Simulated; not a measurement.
Computed with DFT PBE, scalar-relativistic, plane waves, PAW. Cutoff 420 eV, Γ-centred meshes of about 0.25 Å⁻¹ or finer for metals and 0.3 Å⁻¹ for insulators (2π included), Gaussian smearing. No spin polarisation.

All energies are static (0 K, no zero-point motion).

Compare these two cells of Tl2Zn, each relaxed at this level.

A.

```
CELL_PARAMETERS angstrom
4.91684 0.00000 0.00000
0.00000 4.91684 0.00000
0.00000 0.00000 3.56361
ATOMIC_POSITIONS crystal
Zn 0.50000 0.50000 0.00000
Tl 0.00000 0.50000 0.50000
Tl 0.50000 0.00000 0.50000
```

B.

```
CELL_PARAMETERS angstrom
4.49475 0.00000 0.00000
0.00000 4.49475 0.00000
0.00000 0.00000 8.21564
ATOMIC_POSITIONS crystal
Zn 0.50000 0.00000 0.27870
Zn 0.00000 0.50000 0.72130
Tl 0.50000 0.50000 0.00000
Tl 0.00000 0.00000 0.00000
Tl 0.00000 0.50000 0.36229
Tl 0.50000 0.00000 0.63770
```

Task: Which would you expect to be lower, and how large is the difference?

Result: B is lower, by 13 meV/atom. A has space group P4/mmm (No. 123), 28.7 Å³/atom and no gap on its mesh; B has space group P4/nmm (No. 129), 27.7 Å³/atom and no gap. Counting all near atoms (those within 1.25 times the shortest distance at each site; a plus sign parts nearer from farther groups; a slash parts the counts of unlike sites), A has Tl 4+6, Zn 8+2 and B has Tl 1+4/8+4, Zn 9. The denser one is the lower, and pressure would at first widen the difference. Even the lower one lies +0.16 eV/atom against the reference forms of the elements (uncorrected), so neither is stable at this level. In A, Zn is surrounded by 8 Tl at 3.04 Å and 2 Zn at 3.56 Å; around Tl lie 4 Zn at 3.04 Å and 6 Tl at 3.48–3.56 Å. In B, around Zn lie 1 Tl at 2.95 Å and 8 Tl at 3.21–3.25 Å; Tl on a site of symmetry -4m2 is surrounded by 4 Tl at 3.18 Å, 4 Zn at 3.21 Å and 4 Tl at 3.73 Å; around Tl on a site of symmetry 4mm lie 1 Zn at 2.95 Å, 4 Zn at 3.25 Å and 8 Tl at 3.73–3.90 Å. Both come from trial cells of a structure search, whose lowest cell (P-1, 26.7 Å³/atom) lies 93 meV/atom below the lower of the two.

The k mesh leaves some 4 meV/atom of noise in the energy of each metallic cell. Spin–orbit coupling, which can matter for Tl, is left out. Cells relaxed within their symmetry can be saddle points. Some structure types and database cells were kept out of the candidates from the start, so a known form may be missing.

Cost: 3 of the runs behind this (PBE cell relaxation; inputs of 3 to 12 atoms) took 39 s to 6.3 min of wall time each, on 1 to 4 threads of Intel Xeon 6975P-C (Granite Rapids). Launch command of the longest: `dft run input.yaml --threads 4 --pin off --max-ram 10240MiB --backend cpu --events-out ev --progress --plain --runs-dir out`. The hosts were shared with other jobs. The program was a development build.
